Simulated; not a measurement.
An input:

```yaml
crystal:
  lattice:
    - [-3.0116190272, 3.0120707095, 1.2819836479]
    - [3.0120707095, -3.0116190272, 1.2819836479]
    - [1.6878590518, 1.6878590518, -1.2811563911]
  atoms:
    - { symbol: Mn, position: [2.869e-07, 0.9999997131, 1.0], spin: 1.475 }
    - { symbol: Mn, position: [0.7499997131, 0.2500002869, 0.5], spin: -1.476 }
hamiltonian:
  xc: rpbe
  pseudopotentials:
    kind: paw
    paw:
      Mn: "pseudopotentials/Mn.paw"
basis:
  ecutwfc: 420
  fft_grid_basis: typed
kpoints:
  mp_grid: { grid: [17, 17, 15], shift: [0, 0, 0] }
magnetization:
  spin_polarized: true
scf:
  occupations: { method: fermi_dirac, width: 0.05 }
  lower_state_search: "off"
output:
  stress: true
```

Output

```
Engine: dft, x86_64-unknown-linux-gnu
Pseudopotentials: kind: paw
Pseudopotential: Mn, paw, valence charge 15, recommended cutoff 420 eV (normal) 
Functional definition: RPBE
  parameter kappa = 0.804
  parameter beta = 0.06672455060314922
  exchange = rpbe_x(kappa = kappa, mu = beta*pi^2/3)
  correlation = pbe_c(beta = beta)
Crystal: 2 atoms, lattice volume = 26.072 Å³
Basis set: ecut = 420 eV, 513 PW (Γ)
Bands: 21, of which v1, the nominal top of the filled ones, is band 15 counted from 1 (14 counted from 0)
Symmetry: 2 space group operations
Space group: C2 (ITA 5), of the structure as read, at distance tolerance 3.0e-5 Å
Magnetic group: BNS 5.13 (UNI 20), of the structure as read, at distance tolerance 3.0e-5 Å
k-points: 1152 of 4335 (time reversal used)
Non-local potential: Mn, projectors of the file, l = 0: 3, l = 1: 2, l = 2: 3, l = 3: 1
PAW form: soft (Blöchl's): semilocal exchange-correlation on the pseudo side does not see the compensation charge
PAW frozen core: Mn, regenerated for the run's functional, and the local potential with it (the file was generated under x = pbe(κ = 0.804, μ = 0.2195149727645171), c = pbe(β = 0.06672455060314922))
PAW one-centre angular grid: Mn, 590 points (default); XC on 64 Gauss nodes
Initial density: superposition of atomic densities (chi_scale 0.1, normalization cell)
Starting moments: Σ|m| = 2.951 μB on 2 of 2 sites
Initial wavefunctions: pseudopotential atomic-orbital guess
Functional: x = rpbe, c = pbe(β = 0.06672455060314922)
SCF iter   1: F=—  HF=-7806.531381 eV  |F-HF|=—  |Δ(HF+E_count)|=         —  Δρ=4.43e-2 (↑4.43e-2 ↓4.43e-2)  dr2=1.36e0  dr2_m=4.76e-2  M=-0.001 μB ∫|m|=2.753 μB  β_m=1.00  ethr=3.10e-3  ⟨swp⟩=3.5  Hψ=171302  notcnv=0
SCF iter   2: F=—  HF=-7806.364788 eV  |F-HF|=—  |Δ(HF+E_count)|=   1.67e-1  Δρ=2.30e-2 (↑2.30e-2 ↓2.30e-2)  dr2=1.79e-1  dr2_m=7.34e-2  M=-0.001 μB ∫|m|=3.075 μB  β_m=1.00  ethr=3.10e-3  ⟨swp⟩=2.7  Hψ=91158  notcnv=0  defer=10
SCF iter   3: F=—  HF=-7806.326863 eV  |F-HF|=—  |Δ(HF+E_count)|=   3.79e-2  Δρ=1.46e-2 (↑1.43e-2 ↓1.46e-2)  dr2=1.37e-2  dr2_m=4.07e-2  M=-0.001 μB ∫|m|=3.324 μB  β_m=1.00  ethr=5.95e-4  ⟨swp⟩=2.0  Hψ=75167  notcnv=0  defer=10
SCF iter   4: F=—  HF=-7806.347593 eV  |F-HF|=—  |Δ(HF+E_count)|=   2.07e-2  Δρ=1.13e-2 (↑1.13e-2 ↓4.01e-3)  dr2=2.11e-2  dr2_m=1.37e-2  M=0.001 μB ∫|m|=3.481 μB  β_m=1.00  ethr=4.57e-5  ⟨swp⟩=2.8  Hψ=106313  notcnv=0  defer=10
SCF iter   5: F=—  HF=-7806.377535 eV  |F-HF|=—  |Δ(HF+E_count)|=   2.99e-2  Δρ=7.65e-3 (↑5.88e-3 ↓7.65e-3)  dr2=1.81e-3  dr2_m=1.07e-2  M=-0.001 μB ∫|m|=3.609 μB  β_m=1.00  ethr=4.57e-5  ⟨swp⟩=1.8  Hψ=55502  notcnv=0  defer=10
SCF iter   6: F=—  HF=-7806.402076 eV  |F-HF|=—  |Δ(HF+E_count)|=   2.45e-2  Δρ=6.13e-3 (↑5.81e-3 ↓6.13e-3)  dr2=1.79e-3  dr2_m=7.91e-3  M=0.001 μB ∫|m|=3.719 μB  β_m=1.00  ethr=6.03e-6  ⟨swp⟩=2.0  Hψ=70629  notcnv=0  defer=10
SCF iter   7: F=—  HF=-7806.421022 eV  |F-HF|=—  |Δ(HF+E_count)|=   1.89e-2  Δρ=4.04e-3 (↑3.97e-3 ↓4.04e-3)  dr2=1.63e-3  dr2_m=3.21e-3  M=0.001 μB ∫|m|=3.794 μB  β_m=0.30  ethr=5.98e-6  ⟨swp⟩=2.1  Hψ=89313  notcnv=0  defer=19
Mixer restart at iter 7: flushing history
spin-set hold released at iteration 7 (site moments contracting): the magnetisation degrees of freedom join the quasi-Newton model from the next iteration; the mixer history was flushed
SCF iter   8: F=—  HF=-7806.442590 eV  |F-HF|=—  |Δ(HF+E_count)|=   2.16e-2  Δρ=6.89e-3 (↑6.89e-3 ↓6.41e-3)  dr2=3.42e-4  dr2_m=1.05e-2  M=0.000 μB ∫|m|=3.867 μB  β_m=0.65  ethr=5.44e-6  ⟨swp⟩=2.0  Hψ=93712  notcnv=0  defer=24
SCF iter   9: F=—  HF=-7806.467444 eV  |F-HF|=—  |Δ(HF+E_count)|=   2.49e-2  Δρ=1.24e-2 (↑5.12e-3 ↓1.24e-2)  dr2=2.00e-2  dr2_m=1.83e-2  M=0.005 μB ∫|m|=3.986 μB  β_m=0.82  ethr=1.14e-6  ⟨swp⟩=2.2  Hψ=97623  notcnv=0  defer=27
SCF iter  10: F=—  HF=-7806.654230 eV  |F-HF|=—  |Δ(HF+E_count)|=   1.87e-1  Δρ=6.57e-2 (↑6.57e-2 ↓4.99e-2)  dr2=4.82e0  dr2_m=2.76e-2  M=-0.043 μB ∫|m|=4.136 μB  β_m=0.07  ethr=1.14e-6  ⟨swp⟩=3.5  Hψ=128659  notcnv=0  defer=32  recentre
SCF iter  11: F=—  HF=-7806.470246 eV  |F-HF|=—  |Δ(HF+E_count)|=   1.84e-1  Δρ=7.71e-3 (↑7.06e-3 ↓7.71e-3)  dr2=1.68e-3  dr2_m=1.25e-2  M=0.001 μB ∫|m|=4.025 μB  β_m=0.07  ethr=1.14e-6  ⟨swp⟩=2.9  Hψ=123253  notcnv=0  defer=186
SCF iter  12: F=—  HF=-7806.473191 eV  |F-HF|=—  |Δ(HF+E_count)|=   2.95e-3  Δρ=5.08e-3 (↑5.08e-3 ↓4.90e-3)  dr2=6.75e-4  dr2_m=5.71e-3  M=0.000 μB ∫|m|=4.110 μB  β_m=0.17  ethr=1.14e-6  ⟨swp⟩=2.1  Hψ=71052  notcnv=0  defer=186
SCF iter  13: F=—  HF=-7806.489440 eV  |F-HF|=—  |Δ(HF+E_count)|=   1.62e-2  Δρ=2.76e-3 (↑2.76e-3 ↓2.50e-3)  dr2=2.72e-4  dr2_m=1.50e-3  M=-0.001 μB ∫|m|=4.435 μB  β_m=0.63  ethr=1.14e-6  ⟨swp⟩=2.8  Hψ=100466  notcnv=0  defer=186
SCF iter  14: F=—  HF=-7806.493459 eV  |F-HF|=—  |Δ(HF+E_count)|=   4.02e-3  Δρ=2.49e-3 (↑2.49e-3 ↓2.11e-3)  dr2=3.20e-4  dr2_m=1.14e-3  M=-0.002 μB ∫|m|=4.640 μB  β_m=0.82  ethr=9.05e-7  ⟨swp⟩=2.5  Hψ=98843  notcnv=0  defer=196
SCF iter  15: F=—  HF=-7806.495652 eV  |F-HF|=—  |Δ(HF+E_count)|=   2.19e-3  Δρ=1.46e-3 (↑1.46e-3 ↓8.12e-4)  dr2=7.32e-4  dr2_m=1.33e-4  M=-0.003 μB ∫|m|=4.799 μB  β_m=0.77  ethr=9.05e-7  ⟨swp⟩=2.3  Hψ=101386  notcnv=0  defer=192
SCF iter  16: F=—  HF=-7806.495808 eV  |F-HF|=—  |Δ(HF+E_count)|=   1.56e-4  Δρ=4.90e-4 (↑4.90e-4 ↓4.73e-4)  dr2=9.51e-5  dr2_m=3.47e-5  M=-0.002 μB ∫|m|=4.867 μB  β_m=0.85  ethr=9.05e-7  ⟨swp⟩=2.0  Hψ=94150  notcnv=0  defer=186
SCF iter  17: F=—  HF=-7806.495846 eV  |F-HF|=—  |Δ(HF+E_count)|=   3.76e-5  Δρ=2.26e-4 (↑2.26e-4 ↓2.13e-4)  dr2=2.26e-5  dr2_m=7.78e-6  M=-0.002 μB ∫|m|=4.864 μB  β_m=0.92  ethr=3.17e-7  ⟨swp⟩=2.2  Hψ=69059  notcnv=0  defer=188
SCF iter  18: F=—  HF=-7806.495868 eV  |F-HF|=—  |Δ(HF+E_count)|=   2.22e-5  Δρ=3.86e-4 (↑3.86e-4 ↓2.14e-4)  dr2=8.29e-5  dr2_m=4.51e-6  M=-0.002 μB ∫|m|=4.861 μB  β_m=0.73  ethr=7.55e-8  ⟨swp⟩=2.0  Hψ=80055  notcnv=0  defer=188  recentre
SCF iter  19: F=—  HF=-7806.495871 eV  |F-HF|=—  |Δ(HF+E_count)|=   2.84e-6  Δρ=4.00e-4 (↑2.94e-4 ↓4.00e-4)  dr2=1.60e-4  dr2_m=1.62e-6  M=-0.001 μB ∫|m|=4.863 μB  β_m=0.47  ethr=7.55e-8  ⟨swp⟩=2.1  Hψ=68791  notcnv=0  defer=188
SCF iter  20: F=—  HF=-7806.495866 eV  |F-HF|=—  |Δ(HF+E_count)|=   4.67e-6  Δρ=1.10e-4 (↑9.82e-5 ↓1.10e-4)  dr2=1.18e-5  dr2_m=3.68e-7  M=-0.002 μB ∫|m|=4.863 μB  β_m=0.58  ethr=7.55e-8  ⟨swp⟩=1.2  Hψ=48949  notcnv=0  defer=188
SCF iter  21: F=—  HF=-7806.495867 eV  |F-HF|=—  |Δ(HF+E_count)|=   6.18e-7  Δρ=3.85e-5 (↑3.08e-5 ↓3.85e-5)  dr2=9.11e-7  dr2_m=8.13e-8  M=-0.002 μB ∫|m|=4.866 μB  β_m=0.68  ethr=3.95e-8  ⟨swp⟩=1.0  Hψ=48260  notcnv=0  defer=189
SCF iter  22: F=—  HF=-7806.495867 eV  |F-HF|=—  |Δ(HF+E_count)|=   2.62e-7  Δρ=2.15e-5 (↑2.15e-5 ↓9.88e-6)  dr2=2.07e-7  dr2_m=3.04e-8  M=-0.001 μB ∫|m|=4.867 μB  β_m=0.56  ethr=3.04e-9  ⟨swp⟩=2.3  Hψ=70748  notcnv=0  defer=189
SCF iter  23: F=-7806.495867 eV  HF=-7806.495867 eV  |F-HF|=5.37e-9  |Δ(HF+E_count)|=   2.30e-9  Δρ=7.28e-6 (↑7.28e-6 ↓7.07e-6)  dr2=9.72e-9  dr2_m=1.00e-8  M=-0.001 μB ∫|m|=4.867 μB  ethr=3.33e-10  ⟨swp⟩=4.0  Hψ=155642  notcnv=0
SCF 1 converged in 23 iterations: F = -7806.495867 eV  dr2 = 9.72e-9
SCF converged after 23 iterations
Magnetization: -0.0014 μB (14.9993 up, 15.0007 down)
Absolute magnetization: 4.8669 μB (∫|ρ↑−ρ↓|, with the PAW one-centre terms)
Spin contamination: 1.9483 ħ² per cell (⟨S²⟩ above its minimum at these occupations)
Per-site moments (μB) at R_I (Å): [(2.3024418577074606, 1.0411356253015231), (-2.303783230226026, 1.0411356253015231)]
Free energy (F): -7806.495867 eV
Harris-Foulkes:  -7806.495867 eV  (|F-HF|=5.37e-9)
Internal energy: -7806.465454 eV  (E = F + TS)
E sigma→0 (E₀):  -7806.480660 eV
Entropy (-TS):   -0.030413 eV (-15.207 meV/atom)
Fermi energy:    16.677333 eV
--- Per-component energies (eV) ---
  E_band       = -425.012346
  E_kinetic    = 606.902955
  E_local      = -3547.135196  (includes V_loc(G=0)·N_el)
  E_nonlocal   = 480.924368
  E_hartree    = 1459.666060
  E_xc         = -227.381255
  E_vxc        = -290.575051  (∫ρ·V_xc dr)
  E_paw        = -2608.271729  (= ΣΔE_a)
  E_vpaw       = -594.461435  (= ΣTr[D̂ρ^β])
  E_aug_tail   = -0.000018  (compensation charges beyond the density's cutoff)
  E_ewald      = -3971.071263
  E_core_change = -0.099375  (= ΣΔE_core)
  E_smearing   = -0.030413  (= −TS)
  E_closure    = 0.000000  (closes the sum)
  Σ components = -7806.495867   (vs F -7806.495867, Δ=0.00e0)
--- Stress (GPa, compression-positive) ---
       -8.198702       0.993831       0.024841
        0.993831      -8.198702       0.024841
        0.024809       0.024809      -5.743438
  P = ⅓ Tr σ = -7.3803 GPa (-73.803 kbar)
```

Command:

```sh
dft run input.yaml --threads 2 --pin off --max-ram 5120MiB --backend cpu --events-out ev --progress --plain --runs-dir out
```

On 2 threads of Intel(R) Xeon(R) Platinum 8488C (Sapphire Rapids) (shared host) this took about 160 s of wall time and 300 s of CPU time.
